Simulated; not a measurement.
The elements of this relaxed trial crystal are hidden behind letters.

```
lattice vectors (Å)
   3.5657    0.0000    0.0000
  -1.7828    3.0880    0.0000
   0.0000    0.0000    8.5899
fractional positions
X 0.6667 0.3333 0.8245
X 0.3333 0.6667 0.1755
Z 0.0000 0.0000 0.5000
Q 0.0000 0.0000 0.7377
Q 0.3333 0.6667 0.4275
Q 0.6667 0.3333 0.0877
Q 0.6667 0.3333 0.5725
Q 0.0000 0.0000 0.2623
Q 0.3333 0.6667 0.9123
```

All numbers below come from DFT PBE, scalar-relativistic, plane waves, PAW. Settings of the last relaxation (9-atom cell): 420 eV, 12×12×4 k points, Gaussian smearing of 0.02 eV, no spin polarisation.

- Space group: P-3m1 (No. 164)
- Conventional cell: a = 3.566 Å, c = 8.590 Å
- Volume per atom: 10.51 Å³
- Density: 8.79 g/cm³
- Formation energy: −3.145 eV/atom
- Gap on the 12×12×4 mesh of the 9-atom cell: 1.84 eV

Energies are uncorrected and count from the elements' standard states at the same level.

Q: X is a d-block element of period 6, Z is a d-block element of period 4 and Q is a p-block element of period 2. Which elements are they?

A: X = Hf, Z = Ti, Q = O, so the formula is Hf2TiO6. Density times volume gives a mean mass of 8.79 × 10.51/1.6605 = 55.6 u per atom, and this set has 55.6 u. Hf has 8 O at 2.16–2.26 Å and 3 Ti at 3.47 Å; around Ti lie 8 O at 2.04–2.15 Å and 6 Hf at 3.47 Å; around O on its first site lie 1 Ti at 2.04 Å, 3 Hf at 2.19 Å and 6 O at 2.50–2.55 Å; 2 more sites not described. Other sets within the hints have nearly the same mass, so mass alone doesn't settle it; this one was computed.

Spin–orbit coupling, which can matter for Hf, is left out. Kohn–Sham gaps at this level usually fall short of measured ones. Symmetry constrained the relaxation, so the result can be a saddle point.

Wall-clock times with 9 atoms in the input, where recorded: PBE single point, 55 s; PBE cell relaxation (2 runs), 2.8 to 3.9 min each. They ran on one thread of Arm Neoverse N1. Launch command: `dft run input.yaml --threads 1 --pin off --max-ram 2560MiB --backend cpu --events-out ev --progress --plain --runs-dir out`. Each time covers all that its run computed. The hosts were shared with other jobs. The program was a development build.
